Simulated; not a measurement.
Theory: DFT PBE, scalar-relativistic, plane waves, PAW. The final run on the 8-atom cell used 420 eV, a Γ-centred 8×8×4 mesh, 0.02 eV smearing and no spin polarisation.

Formation energies are uncorrected and count from the elements' standard states at the same level.

**Question.** Give a relaxed trial structure of a tetragonal semiconductor that holds Se and 2 more elements, with a gap near 1.7 eV, a formation energy near −0.79 eV/atom and a density near 4.32 g/cm³, in a cell of 8 atoms. Its symmetry should be P-4m2 (No. 115).

**Answer.** Zn₄SeS₃, space group P-4m2 (No. 115). Around Zn on its first site lie 2 S at 2.37 Å and 2 Se at 2.45 Å; Zn on its second site has 4 S at 2.37 Å; around Se lie 4 Zn at 2.45 Å; around S on a site of symmetry 2mm lie 4 Zn at 2.37 Å; 1 more site not described.

```cif
data_structure
_symmetry_space_group_name_H-M 'P 1'
_symmetry_Int_Tables_number 1
_cell_length_a 3.9006
_cell_length_b 3.9006
_cell_length_c 11.0276
_cell_angle_alpha 90.000
_cell_angle_beta 90.000
_cell_angle_gamma 90.000
_cell_volume 167.78
loop_
_atom_site_label
_atom_site_type_symbol
_atom_site_fract_x
_atom_site_fract_y
_atom_site_fract_z
_atom_site_occupancy
Zn1 Zn 0.50000 0.00000 0.86488 1
Zn2 Zn 0.00000 0.50000 0.13512 1
Zn3 Zn 0.50000 0.00000 0.37852 1
Zn4 Zn 0.00000 0.50000 0.62148 1
Se1 Se 0.00000 0.00000 0.00000 1
S1 S 0.50000 0.50000 0.25682 1
S2 S 0.00000 0.00000 0.50000 1
S3 S 0.50000 0.50000 0.74318 1
```

The volume per atom is 20.97 Å³, the density is 4.32 g/cm³ and the energy over the elements is −0.788 eV/atom. The gap on the 8×8×4 mesh of the 8-atom cell is 1.70 eV.

It was reached by relaxing an invented guess, and it needn't be the stable form of this composition. The answer needn't be unique; the calculation gave this one.

Kohn–Sham gaps at this level usually fall short of measured ones. The reference forms of S and Se are held partly by dispersion forces, which this level lacks. Symmetry constrained the relaxation, so the result can be a saddle point.

Wall-clock times with 8 atoms in the input, where recorded: PBE single point, 3.6 s; PBE cell relaxation (2 runs), 18 to 80 s each. They ran on one thread of Intel Xeon 6975P-C (Granite Rapids). Launch command: `dft run input.yaml --threads 1 --pin off --max-ram 2560MiB --backend cpu --events-out ev --progress --plain --runs-dir out`. This isn't a like-for-like benchmark. The hosts were shared with other jobs. The program was a development build.
